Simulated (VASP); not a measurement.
## GeSe: relaxation of cell and atoms with PBEsol

GeSe:

```xyz
2
Lattice="0.0000 2.7807 2.7807 2.7807 0.0000 2.7807 2.7807 2.7807 0.0000" Properties=species:S:1:pos:R:3 pbc="T T T"
Ge    0.0000    0.0000    0.0000
Se    2.7807    2.7807    2.7807
```

The cell was built by a generator and needn't be a form met in nature.

| Quantity | Value |
| --- | --- |
| Program | VASP 6.6.1 |
| Task | relaxation of cell and atoms |
| Functional | PBEsol |
| Potentials or basis | VASP PAW PBE potentials, release 64 (Ge_d, Se) |
| Cutoff | 600 eV |
| k mesh | 10 × 10 × 10 |
| Occupations | gaussian, width 0.03 eV |
| Spin | no spin polarisation |
| Further INCAR settings | ALGO = Normal; EDIFF = 1e-07; IBRION = 2; EDIFFG = -0.005; NSW = 90; ISIF = 3 |

```yaml
Relaxed_volume: 21.52 Å³/atom
Relaxed_cell: a = 3.933 Å, b = 3.933 Å, c = 3.933 Å, α = 60.00°, β = 60.00°, γ = 60.00°
Space_group_after_relaxing_to_0.05_Å: Fm-3m (No. 225)
Energy_gained_by_relaxing: 0.0 meV/atom
Ionic_steps: 2
Pressure_after_relaxing: 0.0 GPa
Band_gap_on_the_k_mesh: 0.30 eV, direct
```

Final structure:
```
CELL_PARAMETERS angstrom
0.00000 2.78139 2.78139
2.78139 0.00000 2.78139
2.78139 2.78139 0.00000
ATOMIC_POSITIONS crystal
Ge 0.00000 0.00000 0.00000
Se 0.50000 0.50000 0.50000
```

Levels at points of the mesh, in eV from the valence-band top:
| k point | band 7 | band 8 | band 9 | band 10 | band 11 | band 12 | band 13 | band 14 |
| --- | --- | --- | --- | --- | --- | --- | --- | --- |
| (0.00, 0.00, 0.00) | -5.31 | -2.34 | -2.34 | -2.34 | 4.21 | 4.21 | 4.21 | 5.92 |
| (0.50, 0.00, 0.00) | -9.66 | -2.10 | -2.10 | 0.00 | 0.30 | 0.62 | 0.62 | 9.44 |
| (0.50, 0.50, 0.00) | -7.31 | -6.61 | -4.29 | -4.29 | 2.62 | 5.85 | 5.85 | 7.22 |

Run time: 16 s on 1 thread of Intel(R) Xeon(R) 6975P-C (Granite Rapids) (shared host), peak memory 0.2 GiB.

Caveat: the PAW data sets were made with another functional, which shifts forces and pressure a little. A k mesh can miss the band edges.
